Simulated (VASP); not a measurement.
# CF in VASP: further runs

The runs below take CF through single point, with PBE+D3(BJ).

Program: VASP 6.6.1. These are calculated values, not measurements. Logs are shortened: lines on timing, memory, paths and dates and some standing lists are left out, and cuts for length are marked.

### 1 Starting point

The cell holds a slab with vacuum, 4 atoms: a = 2.598 Å, b = 2.598 Å, c = 32.000 Å, α = 90.00°, β = 90.00°, γ = 120.00°.

The cell was built by a generator and needn't be a form met in nature.

### 2 Single point, PBE+D3(BJ)

The input, INCAR:

```
SYSTEM = CF
PREC     = Accurate       ! precision mode
ENCUT    = 520            ! plane-wave cutoff, eV
EDIFF    = 1E-6           ! SCF threshold, eV
ISMEAR   = 0              ! smearing method
SIGMA    = 0.02           ! smearing width, eV
LREAL    = .FALSE.        ! projectors in reciprocal space
LASPH    = .TRUE.         ! aspherical terms in the spheres
NELM     = 100            ! most SCF steps
ALGO     = Fast           ! electronic algorithm
ISIF     = 2              ! what is computed and relaxed
LWAVE    = .FALSE.        ! write WAVECAR
LCHARG   = .FALSE.        ! write CHGCAR
LDIPOL   = .TRUE.       
IDIPOL   = 3            
DIPOL    = 0.5 0.5 0.500
GGA      = PE             ! functional
IVDW     = 12             ! dispersion correction
NBANDS   = 19             ! bands
```

The input, KPOINTS:

```
Automatic mesh
0
G
  12 12 1
  0 0 0
```

The input, POSCAR:

```
CF
1.0
    2.5982972868      0.0000000000      0.0000000000
   -1.2991486434      2.2501914569      0.0000000000
    0.0000000000      0.0000000000     32.0000000000
C F
2 2
Direct
    0.3333333333      0.6666666667      0.5076911333
    0.6666666667      0.3333333333      0.4923088667
    0.3333333333      0.6666666667      0.5505494306
    0.6666666667      0.3333333333      0.4494505694
```

Potentials or basis: VASP PAW PBE potentials, release 64 (C, F).

Command:

```bash
$ cat potpaw_PBE.64/C/POTCAR potpaw_PBE.64/F/POTCAR > POTCAR
$ mpirun -np 1 vasp_std > vasp.out
```

OUTCAR:

```text
SYSTEM = CF
   PREC = Accurate
   ENCUT = 520
   EDIFF = 1E-6
   ISMEAR = 0
   LREAL = .FALSE.
   LASPH = .TRUE.
   NELM = 100
   ISIF = 2
   GGA = PE
   IVDW = 12
 IVDW          = 12

 ion  position               nearest neighbor table
   1  0.333  0.667  0.508-   3 1.37   2 1.58   2 1.58   2 1.58
   2  0.667  0.333  0.492-   4 1.37   1 1.58   1 1.58   1 1.58
   3  0.333  0.667  0.551-   1 1.37
   4  0.667  0.333  0.449-   2 1.37

  LATTYP: Found a hexagonal cell.
 ALAT       =     2.5982972868
 C/A-ratio  =    12.3157577705

  Lattice vectors:

 A1 = (   2.5982972868,   0.0000000000,   0.0000000000)
 A2 = (  -1.2991486434,   2.2501914569,   0.0000000000)
 A3 = (   0.0000000000,   0.0000000000,  32.0000000000)

Analysis of symmetry for initial positions (statically):
=====================================================================
 Subroutine PRICEL returns:
 Original cell was already a primitive cell.

 Routine SETGRP: Setting up the symmetry group for a
 hexagonal supercell.

 Subroutine GETGRP returns: Found 12 space group operations
 (whereof 12 operations were pure point group operations)
 out of a pool of 24 trial point group operations.

The static configuration has the point symmetry D_3d.

Analysis of symmetry for dynamics (positions and initial velocities):
=====================================================================
 Subroutine PRICEL returns:
 Original cell was already a primitive cell.

 Routine SETGRP: Setting up the symmetry group for a
 hexagonal supercell.

 Subroutine GETGRP returns: Found 12 space group operations
 (whereof 12 operations were pure point group operations)
 out of a pool of 24 trial point group operations.

The dynamic configuration has the point symmetry D_3d.

 Subroutine INISYM returns: Found 12 space group operations
 (whereof 12 operations are pure point group operations),
 and found     1 'primitive' translations

----------------------------------------------------------------------------------------

                                     Primitive cell

  volume of cell :     187.0933

  direct lattice vectors                    reciprocal lattice vectors
     2.598297287  0.000000000  0.000000000     0.384867430  0.222203315  0.000000000
    -1.299148643  2.250191457  0.000000000     0.000000000  0.444406629  0.000000000
     0.000000000  0.000000000 32.000000000     0.000000000  0.000000000  0.031250000

  length of vectors
     2.598297287  2.598297287 32.000000000     0.444406629  0.444406629  0.031250000

  position of ions in fractional coordinates (direct lattice)
     0.333333333  0.666666667  0.507691133
     0.666666667  0.333333333  0.492308867
     0.333333333  0.666666667  0.550549431
     0.666666667  0.333333333  0.449450569

  ion indices of the primitive-cell ions
   primitive index   ion index
                 1           1
                 2           2
                 3           3
                 4           4

----------------------------------------------------------------------------------------

 KPOINTS: Automatic mesh

Automatic generation of k-mesh.
 Grid dimensions read from file:
 generate k-points for:   12   12    1

 Generating k-lattice:

  Cartesian coordinates                     Fractional coordinates (reciprocal lattice)
     0.032072286  0.018516943  0.000000000     0.083333333  0.000000000  0.000000000
     0.000000000  0.037033886  0.000000000     0.000000000  0.083333333  0.000000000
     0.000000000  0.000000000  0.031250000     0.000000000  0.000000000  1.000000000

  Length of vectors
     0.037033886  0.037033886  0.031250000

  Shift w.r.t. Gamma in fractional coordinates (k-lattice)
     0.000000000  0.000000000  0.000000000

 Subroutine IBZKPT returns following result:
 ===========================================

 Found     19 irreducible k-points:

 Following reciprocal coordinates:
            Coordinates               Weight
  0.000000  0.000000  0.000000      1.000000
  0.083333  0.000000  0.000000      6.000000
  0.166667  0.000000  0.000000      6.000000
  0.250000  0.000000  0.000000      6.000000
  0.333333 -0.000000  0.000000      6.000000
  0.416667 -0.000000  0.000000      6.000000
[... 11 lines left out ...]
  0.333333  0.250000  0.000000     12.000000
  0.333333  0.333333  0.000000      2.000000
   k-points           NKPTS =     19   k-points in BZ     NKDIM =     19   number of bands    NBANDS=     19
   number of dos      NEDOS =    301   number of ions     NIONS =      4
   total plane-waves  NPLWV =  96000
   dimension x,y,z NGX =    20 NGY =   20 NGZ =  240
   dimension x,y,z NGXF=    40 NGYF=   40 NGZF=  480
   ions per type =               2   2
   NGX,Y,Z   is equivalent  to a cutoff of  12.80, 12.80, 12.47 a.u.
   NGXF,Y,Z  is equivalent  to a cutoff of  25.59, 25.59, 24.94 a.u.
 SYSTEM =  CF
   PREC   = accura    normal or accurate (medium, high low for compatibility)
   ISTART =      0    job   : 0-new  1-cont  2-samecut
   ICHARG =      2    charge: 1-file 2-atom 10-const
   ISPIN  =      1    spin polarized calculation?
   LNONCOLLINEAR =      F non collinear calculations
   LSORBIT =      F    spin-orbit coupling
   LASPH  =      T    aspherical Exc in radial PAW
   ENCUT  =  520.0 eV  38.22 Ry    6.18 a.u.   4.83  4.83 59.50*2*pi/ulx,y,z
   NELM   =    100;   NELMIN=  2; NELMDL= -5     # of ELM steps
   EDIFF  = 0.1E-05   stopping-criterion for ELM
   LREAL  =      F    real-space projection
   EDIFFG = 0.1E-04   stopping-criterion for IOM
   NSW    =      0    number of steps for IOM
   IBRION =     -1    ionic relax: 0-MD 1-quasi-New 2-CG
   NFREE  =      0    steps in history (QN), initial steepest desc. (CG)
   ISIF   =      2    stress and relaxation
   ISYM   =      2    0-nonsym 1-usesym 2-fastsym
   POTIM  = 0.5000    time-step for ionic-motion
   TEBEG  =    0.0;   TEEND  =   0.0 temperature during run
   PSTRESS=    0.0 pullay stress
   NELECT =      22.0000    total number of electrons
   NUPDOWN=      -1.0000    fix difference up-down
   EMIN   =  10.00;   EMAX   =-10.00  energy-range for DOS
   EFERMI =   0.00;   METHOD = LEGACY
   ISMEAR =     0;   SIGMA  =   0.02  broadening in eV -4-tet -1-fermi 0-gaus
   EFERMI_NEDOS =   21; number of points for ismear=-14 and -15
   IALGO  =     68    algorithm
   IMIX   =      4    mixing-type and parameters
     AMIX     =   0.40;   BMIX     =  1.00
     AMIX_MAG =   1.60;   BMIX_MAG =  1.00
  volume/ion in A,a.u.               =      46.77       315.64
  Fermi-wavevector in a.u.,A,eV,Ry     =   0.802040  1.515637  8.752205  0.643269
  Thomas-Fermi vector in A             =   1.909642
   LORBIT       =      0    0 simple, 1 ext, 2 COOP (PROOUT), +10 PAW based schemes
   GGA     = PE    functional components
   LHFCALC =     F    Hartree Fock is set to
   AEXX    =    0.0000 exact exchange contribution
   IVDW    =    12    specifies the selected vdW correction
   LEPSILON=     F    determine dielectric tensor
   LRPA    =     F    only Hartree local field effects (RPA)
 non-spin polarized calculation
 RMM-DIIS sequential band-by-band and
 Gauss-broadening in eV      SIGMA  =   0.02
  energy-cutoff  :      520.00
  volume of cell :      187.09
 maximum number of plane-waves:      5097
 NGX is ok and might be reduce to    20
   NGX =  9   NGY =  9   NGZ =119

 dipolmoment           0.000000      0.000000      0.000000 electrons x Angstroem

 number of electron      22.0000012 magnetization

 dipolmoment           0.000000      0.000000     -0.000000 electrons x Angstroem

 Free energy of the ion-electron system (eV)
  ---------------------------------------------------
  ext. energy  EPLUGINS =         0.00000000
  ---------------------------------------------------
  free energy    TOTEN  =       -25.22055189 eV

  energy without entropy =      -25.22055189  energy(sigma->0) =      -25.22055189

 E-fermi :  -5.7744     XC(G=0):  -2.1654

 val. band max:       -5.9918582839   @ k =   0.0000   0.0000   0.0000
 cond. band min:      -2.8339023110   @ k =   0.0000   0.0000   0.0000
 fundamental gap:      3.1579559730
 Fermi energy:        -5.7743922870

 k-point     1 :       0.0000    0.0000    0.0000
  band No.  band energies     occupation
      1     -31.6198      2.00000
      2     -31.1142      2.00000
      3     -22.3149      2.00000
      4     -14.9859      2.00000
      5     -12.0249      2.00000
      6     -10.2353      2.00000
[... 11 lines left out ...]
     18       2.0918      0.00000
     19       2.4897      0.00000

 k-point     2 :       0.0833    0.0000    0.0000
  band No.  band energies     occupation
      1     -31.5583      2.00000
      2     -31.0703      2.00000
      3     -22.2080      2.00000
      4     -14.9290      2.00000
      5     -12.0768      2.00000
      6     -10.7014      2.00000
[... 11 lines left out ...]
     18       2.3055      0.00000
     19       2.6944      0.00000

 k-point     3 :       0.1667    0.0000    0.0000
  band No.  band energies     occupation
      1     -31.3860      2.00000
      2     -30.9487      2.00000
      3     -21.8882      2.00000
      4     -14.7797      2.00000
      5     -12.3096      2.00000
      6     -11.7965      2.00000
[... 11 lines left out ...]
     18       2.9979      0.00000
     19       3.3016      0.00000

 k-point     4 :       0.2500    0.0000    0.0000
  band No.  band energies     occupation
      1     -31.1387      2.00000
      2     -30.7800      2.00000
      3     -21.3577      2.00000
      4     -14.6694      2.00000
      5     -13.4227      2.00000
      6     -12.3473      2.00000
[... 11 lines left out ...]
     18       4.2820      0.00000
     19       4.8789      0.00000

 k-point     5 :       0.3333   -0.0000    0.0000
  band No.  band energies     occupation
      1     -30.8724      2.00000
      2     -30.6105      2.00000
      3     -20.6196      2.00000
      4     -15.4901      2.00000
      5     -13.9648      2.00000
      6     -12.6425      2.00000
[... 11 lines left out ...]
     18       5.3883      0.00000
     19       5.8827      0.00000
[... 224 lines left out ...]
      2     -30.4210      2.00000
      3     -18.5761      2.00000
      4     -17.6528      2.00000
      5     -14.0226      2.00000
      6     -13.1304      2.00000
[... 11 lines left out ...]
     18       9.2970      0.00000
     19       9.5382      0.00000

 k-point    17 :       0.2500    0.2500    0.0000
  band No.  band energies     occupation
      1     -30.5901      2.00000
      2     -30.4470      2.00000
      3     -19.4609      2.00000
      4     -16.1844      2.00000
      5     -14.2912      2.00000
      6     -13.5155      2.00000
[... 11 lines left out ...]
     18       7.0707      0.00000
     19       7.3960      0.00000

 k-point    18 :       0.3333    0.2500    0.0000
  band No.  band energies     occupation
      1     -30.4680      2.00000
      2     -30.4011      2.00000
      3     -18.4924      2.00000
      4     -17.1313      2.00000
      5     -14.8095      2.00000
      6     -13.2848      2.00000
[... 11 lines left out ...]
     18       8.9139      0.00000
     19       9.4351      0.00000

 k-point    19 :       0.3333    0.3333    0.0000
  band No.  band energies     occupation
      1     -30.4043      2.00000
      2     -30.4043      2.00000
      3     -17.6568      2.00000
      4     -17.6568      2.00000
      5     -15.3449      2.00000
      6     -13.0880      2.00000
[... 11 lines left out ...]
     18      10.5355      0.00000
     19      10.7179      0.00000

------------------------ aborting loop because EDIFF is reached ----------------------------------------

 vacuum level on the upper side and lower side of the slab       (xc-potential included)        -0.009        -0.009

 Edisp (eV)   -0.29645

 E8    (eV) :    -0.0847

  FORCE on cell =-STRESS in cart. coord.  units (eV):
  Direction    XX          YY          ZZ          XY          YZ          ZX
  --------------------------------------------------------------------------------------
  -------------------------------------------------------------------------------------
  Total      -0.05439    -0.05439     0.98213     0.00000     0.00000     0.00000
  in kB      -0.46575    -0.46575     8.41045     0.00000     0.00000     0.00000
  external pressure =        2.49 kB  Pullay stress =        0.00 kB

 VOLUME and BASIS-vectors are now :
 -----------------------------------------------------------------------------
  energy-cutoff  :      520.00
  volume of cell :      187.09
      direct lattice vectors                 reciprocal lattice vectors
     2.598297287  0.000000000  0.000000000     0.384867430  0.222203315  0.000000000
    -1.299148643  2.250191457  0.000000000     0.000000000  0.444406629  0.000000000
     0.000000000  0.000000000 32.000000000     0.000000000  0.000000000  0.031250000

 POSITION                                       TOTAL-FORCE (eV/Angst)
 -----------------------------------------------------------------------------------
     -0.00000      1.50013     16.24612         0.000000      0.000000     -0.338256
      1.29915      0.75006     15.75388        -0.000000      0.000000      0.338256
     -0.00000      1.50013     17.61758        -0.000000     -0.000000      0.390667
      1.29915      0.75006     14.38242        -0.000000      0.000000     -0.390667
 -----------------------------------------------------------------------------------
    total drift:                                0.000000      0.000000     -0.000000

  FREE ENERGIE OF THE ION-ELECTRON SYSTEM (eV)
  ---------------------------------------------------
  free  energy   TOTEN  =       -25.5170016218 eV

  energy  without entropy=      -25.5170016218  energy(sigma->0) =      -25.51700162

 vacuum level on the upper side and lower side of the slab         1.789         1.789
```

It took 82 s on 1 thread of Intel Xeon Platinum 8488C (Sapphire Rapids), shared host; peak memory 0.31 GiB.

What came out:

```yaml
Free_energy: -25.5170 eV
Largest_force: 0.391 eV/Å
Band_gap_on_the_k_mesh: 3.16 eV, direct
Dispersion_energy_per_atom: -0.074 eV
```

Forces on the atoms (eV/Å):
```
C    0.000  0.000 -0.338
C    0.000  0.000  0.338
F    0.000  0.000  0.391
F    0.000  0.000 -0.391
```

### 3 Single point, PBE+D3(BJ)

The input, INCAR:

```
ALGO     = Normal         # electronic algorithm
DIPOL    = 0.5 0.5 0.500
EDIFF    = 1E-6           # SCF threshold, eV
ENCUT    = 520            # plane-wave cutoff, eV
GGA      = PE             # functional
IDIPOL   = 3            
ISIF     = 2              # what is computed and relaxed
ISMEAR   = 0              # smearing method
IVDW     = 12             # dispersion correction
LASPH    = True           # aspherical terms in the spheres
LCHARG   = False          # write CHGCAR
LDIPOL   = True         
LREAL    = False          # projectors in reciprocal space
LWAVE    = False          # write WAVECAR
NBANDS   = 19             # bands
NELM     = 100            # most SCF steps
PREC     = Accurate       # precision mode
SIGMA    = 0.02           # smearing width, eV
```

The input, KPOINTS:

```
k-points
0
Gamma
  12 12 1
```

POSCAR is that of step 2.

Potentials or basis: VASP PAW PBE potentials, release 64 (C, F).

Command:

```bash
$ cat potpaw_PBE.64/C/POTCAR potpaw_PBE.64/F/POTCAR > POTCAR
$ mpirun -np 1 vasp_std > vasp.out
```

It took 83 s on 1 thread of Intel Xeon Platinum 8488C (Sapphire Rapids), shared host; peak memory 0.32 GiB.

It converged, with:

| Quantity | Value |
| --- | --- |
| Free energy | -25.5170 eV |
| Largest force | 0.391 eV/Å |
| Band gap on the k mesh | 3.16 eV, direct |
| Dispersion energy per atom | -0.074 eV |

Forces in eV/Å, atoms in the order of the input:
```
C    0.000  0.000 -0.338
C    0.000  0.000  0.338
F    0.000  0.000  0.391
F    0.000  0.000 -0.391
```

Levels at points of the mesh, in eV from the valence-band top:
| k point | band 8 | band 9 | band 10 | band 11 | band 12 | band 13 | band 14 | band 15 |
| --- | --- | --- | --- | --- | --- | --- | --- | --- |
| (0.00, 0.00, 0.00) | -3.07 | -3.07 | 0.00 | 0.00 | 3.16 | 7.37 | 7.37 | 7.50 |
| (0.50, 0.00, 0.00) | -4.59 | -4.06 | -3.54 | -1.41 | 5.41 | 8.74 | 8.95 | 12.69 |

As with any semilocal functional, this PBE gap is likely too small.

### 4 Single point, PBE+D3(BJ)

The input, INCAR:

```
SYSTEM = CF
PREC = Accurate
ENCUT = 520
EDIFF = 1E-7
ISMEAR = 0
SIGMA = 0.02
LREAL = .FALSE.
LASPH = .TRUE.
NELM = 100
ALGO = Normal
ISIF = 2
LWAVE = .FALSE.
LCHARG = .FALSE.
LDIPOL = .TRUE.
IDIPOL = 3
DIPOL = 0.5 0.5 0.500
GGA = PE
IVDW = 12
NBANDS = 19
```

The input, KPOINTS:

```
regular mesh
0
G
  12 12 1
  0 0 0
```

POSCAR is that of step 3.

Command:

```bash
$ cat potpaw_PBE.64/C/POTCAR potpaw_PBE.64/F/POTCAR > POTCAR
$ mpirun -np 1 vasp_std > vasp.out
```

Run time: 94 s. Hardware: 1 thread of Intel Xeon Platinum 8488C (Sapphire Rapids), shared host; peak memory 0.32 GiB.

Results (log left out):

```yaml
Free_energy: -25.5170 eV
Largest_force: 0.391 eV/Å
Band_gap_on_the_k_mesh: 3.16 eV, direct
Dispersion_energy_per_atom: -0.074 eV
```

Forces in eV/Å, atoms in the order of the input:
```
C    0.000  0.000 -0.338
C    0.000  0.000  0.338
F    0.000  0.000  0.391
F    0.000  0.000 -0.391
```

Levels at points of the mesh, in eV from the valence-band top:
```tsv
k point	band 7	band 8	band 9	band 10	band 11	band 12	band 13	band 14	band 15	band 16
(0.00, 0.00, 0.00)	-4.24	-3.07	-3.07	0.00	0.00	3.16	7.37	7.37	7.50	7.62
(0.50, 0.00, 0.00)	-6.14	-4.59	-4.06	-3.54	-1.41	5.42	8.74	8.95	12.69	13.92
```

As with any semilocal functional, this PBE gap is likely too small.

### 5 Single point, PBE+D3(BJ)

This run uses another cell than the first one, of 42.69 Å³/atom, 0.913 times its volume.

The input, INCAR:

```
SYSTEM = CF
  PREC = Accurate
  ENCUT = 520
  EDIFF = 1E-6
  ISMEAR = 0
  SIGMA = 0.1
  LREAL = .FALSE.
  LASPH = .TRUE.
  NELM = 100
  ALGO = Normal
  ISIF = 2
  LWAVE = .FALSE.
  LCHARG = .FALSE.
  LDIPOL = .TRUE.
  IDIPOL = 3
  DIPOL = 0.5 0.5 0.500
  GGA = PE
  IVDW = 12
  NBANDS = 19
```

The input, KPOINTS:

```
regular mesh
0
G
  9 9 1
  0 0 0
```

The input, POSCAR:

```
CF
1.0
    2.4821600000      0.0000000000      0.0000000000
   -1.2410800000      2.1496136163      0.0000000000
    0.0000000000      0.0000000000     32.0000000000
C F
2 2
Direct
    0.3333333333      0.6666666667      0.5079166667
    0.6666666667      0.3333333333      0.4920833333
    0.3333333333      0.6666666667      0.5494791667
    0.6666666667      0.3333333333      0.4505208333
```

Command:

```bash
$ cat potpaw_PBE.64/C/POTCAR potpaw_PBE.64/F/POTCAR > POTCAR
$ mpirun -np 1 vasp_std > vasp.out
```

Wall time 52 s (1 thread of Intel Xeon Platinum 8488C (Sapphire Rapids), shared host); peak memory 0.27 GiB.

It converged, with:

```yaml
Free_energy: -25.1876 eV
Largest_force: 2.234 eV/Å
Band_gap_on_the_k_mesh: 3.16 eV, direct
Dispersion_energy_per_atom: -0.082 eV
```

Forces on the atoms (eV/Å):
```
C    0.000  0.000 -1.491
C    0.000  0.000  1.491
F    0.000  0.000  2.234
F    0.000  0.000 -2.234
```

Levels at points of the mesh, in eV from the valence-band top:
| k point | band 7 | band 8 | band 9 | band 10 | band 11 | band 12 | band 13 | band 14 | band 15 | band 16 |
| --- | --- | --- | --- | --- | --- | --- | --- | --- | --- | --- |
| (0.00, 0.00, 0.00) | -4.64 | -3.47 | -3.47 | 0.00 | 0.00 | 3.16 | 6.97 | 7.11 | 7.27 | 7.56 |
